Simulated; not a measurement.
ZnF$_{2}$: levels along high-symmetry lines

```yaml
crystal:
  lattice:
    - [0.00000, 2.53919, 2.53919]
    - [2.53919, 0.00000, 2.53919]
    - [2.53919, 2.53919, 0.00000]
  atoms:
    - { symbol: Zn, position: [0.00000, 0.00000, 0.00000] }
    - { symbol: F, position: [0.25000, 0.25000, 0.25000] }
    - { symbol: F, position: [0.75000, 0.75000, 0.75000] }
```

Atom numbers follow the list: Zn1, F2, F3.

The cell was built from the fluorite type and relaxed in the same program, and has space group Fm-3m; it needn't be a known or the stable phase.

Method: DFT, PBE, all-electron LAPW, scalar-relativistic.

Settings: a Γ-centred 12×12×12 k mesh, Fermi–Dirac smearing of 0.08 eV, basis error target 1 meV/atom, no spin polarisation.

Points in fractions of the reciprocal vectors of this cell: Γ (0, 0, 0), X (0.5, 0, 0.5), U (0.625, 0.25, 0.625), K (0.375, 0.375, 0.75), L (0.5, 0.5, 0.5), W (0.5, 0.25, 0.75). The path joins them by straight lines in the order Γ–X–U–K–Γ–L–W–X; legs that retrace an earlier one aren't tabulated. Energies are in eV from the top of the valence band.

Is there a gap, and where are the band edges?

3.30 eV, indirect from W (0.5, 0.25, 0.75) to Γ.

List the levels between -5 and 5 eV at the symmetry points.


Γ: -4.59 (×3), -3.09 (×2), -1.03 (×3), -0.79 (×3), 3.30
X: -3.56 (×2), -3.41 (×2), -3.01, -2.89, -2.72, -0.38, -0.11 (×2)
U: -4.97, -3.96, -3.56, -3.55, -3.28, -2.89, -2.68, -2.32, -1.00, -0.29, -0.28
K: -4.97, -3.96, -3.56, -3.55, -3.28, -2.89, -2.68, -2.32, -1.00, -0.29, -0.28
L: -4.14 (×2), -3.39, -3.04 (×2), -2.80, -2.64, -2.15 (×2), -0.62 (×2)
W: -4.72, -4.53, -3.44 (×2), -3.40, -2.92, -2.52, -1.69 (×2), -0.50, 0.00

Cost: the run behind this (3 atoms in its input) took 23 s of wall time on one thread (processor not recorded). The program was a development build.
